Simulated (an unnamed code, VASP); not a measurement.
## Fe: VASP beside the unnamed code

Contents of INCAR:

```
SYSTEM = Fe
PREC = Accurate
ENCUT = 520
EDIFF = 1E-6
ISMEAR = -1
SIGMA = 0.1
LREAL = .False.
LASPH = .True.
NELM = 80
ALGO = Normal
ISIF = 2
LWAVE = .False.
LCHARG = .False.
GGA = PS
NBANDS = 15
```

KPOINTS

```
Automatic mesh
0
Gamma
  17 17 9
  0 0 0
```

Contents of POSCAR:

```
Fe
1.0
    2.4931326781      0.0000000000      0.0000000000
   -1.2465663391      2.1591162342      0.0000000000
    0.0000000000      0.0000000000      3.9426973207
Fe
2
Direct
    0.3333333333      0.6666666667      0.2500000000
    0.6666666667      0.3333333333      0.7500000000
```

Input for the unnamed code:

```yaml
crystal:
  lattice:
    - [2.4931326781, 0.0, 0.0]
    - [-1.2465663391, 2.1591162342, 0.0]
    - [0.0, 0.0, 3.9426973207]
  atoms:
    - { symbol: Fe, position: [0.3333333333, 0.6666666667, 0.25] }
    - { symbol: Fe, position: [0.6666666667, 0.3333333333, 0.75] }
hamiltonian:
  xc: pbesol
  pseudopotentials:
    kind: paw
    paw:
      Fe: "pseudopotentials/Fe.paw"
basis:
  ecutwfc: 420
  fft_grid_basis: typed
kpoints:
  mp_grid: { grid: [17, 17, 9], shift: [0, 0, 0] }
magnetization:
  spin_polarized: false
scf:
  occupations: { method: fermi_dirac, width: 0.1 }
  lower_state_search: "off"
output:
  stress: true
```

Alike in both runs: task single point; functional PBEsol; k mesh 17 × 17 × 9; occupations fermi-dirac, width 0.1 eV; no spin polarisation.

```csv
,VASP,unnamed code
version,VASP 6.6.1,unnamed code
potentials or method,"VASP PAW PBE potentials, release 64 (Fe)","plane waves (420 eV) with PAW, scalar-relativistic"
plane-wave cutoff (eV),520,420
valence electrons in the cell,16,32
```

|  | VASP | unnamed code | unnamed code less VASP |
| --- | --- | --- | --- |
| pressure (GPa) | -20.9 | -20.8 | +0.18 |
| largest component of the traceless stress (GPa) | 0.51 | 0.41 | -0.098 |

With one functional, cell and mesh, what is left measures potentials, basis and numerics. The two sets of potentials don't hold the same shells in valence. The unnamed code warned: «pseudo_functional_mismatch».

Caveats: so large a pressure means that the cell lies far from this level's equilibrium, or that cutoff or potentials fall short (VASP); the potentials were made for another functional, which shifts forces and pressure (VASP); the run has no spin polarisation. Spin polarisation is off, so any magnetic state and its effect on volume and gap are missing.
